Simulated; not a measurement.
Level of theory: DFT PBE, scalar-relativistic, plane waves, PAW. Settings: cutoff 420 eV, Γ-centred meshes spaced at most about 0.3 Å⁻¹, and about 0.25 Å⁻¹ or finer for metals (2π included), Gaussian smearing. No spin polarisation.

Temperature and zero-point effects are left out.

Compare these two cells of Lu2Si2O, each relaxed at this level.

A.

Space group P3m1 (No. 156). a = 3.415 Å, b = 3.415 Å, c = 10.679 Å, α = 90.00°, β = 90.00°, γ = 120.00°
| atom | site | symmetry | x | y | z |
| --- | --- | --- | --- | --- | --- |
| Lu | 1a | 3m. | 0.0000 | 0.0000 | 0.6365 |
| Lu | 1a | 3m. | 0.0000 | 0.0000 | 0.0576 |
| Si | 1c | 3m. | 0.6667 | 0.3333 | 0.2566 |
| Si | 1c | 3m. | 0.6667 | 0.3333 | 0.8543 |
| O | 1b | 3m. | 0.3333 | 0.6667 | 0.5699 |

B.

Space group I4/mmm (No. 139). a = 3.407 Å, b = 3.407 Å, c = 14.948 Å, α = 90.00°, β = 90.00°, γ = 90.00°
| atom | site | symmetry | x | y | z |
| --- | --- | --- | --- | --- | --- |
| Lu | 4e | 4mm | 0.5000 | 0.5000 | 0.1004 |
| Si | 4d | -4m2 | 0.5000 | 0.0000 | 0.2500 |
| O | 2a | 4/mmm | 0.0000 | 0.0000 | 0.0000 |

Task: Which is lower in energy, and by how much?

Result: A is lower, by 218 meV/atom. A has space group P3m1 (No. 156), 21.6 Å³/atom and no gap on its mesh; B has space group I4/mmm (No. 139), 17.4 Å³/atom and no gap. Counting Lu or Si atoms around O (for each partner element, those within 1.25 times its shortest distance or 1.15 times the sum of covalent radii, where it is the nearest in units of that sum or under 1.3), A has O 3 and B has O 8. B holds Si–Si nets (shortest 2.41 Å); in A the shortest Si–Si distance is 3.41 Å. Both come from invented guesses.

No dispersion correction is applied, so the spacing and binding between layers, chains or molecules are poorly described (P3m1), and this can change margins and order among such cells. Cells relaxed within their symmetry can be saddle points.
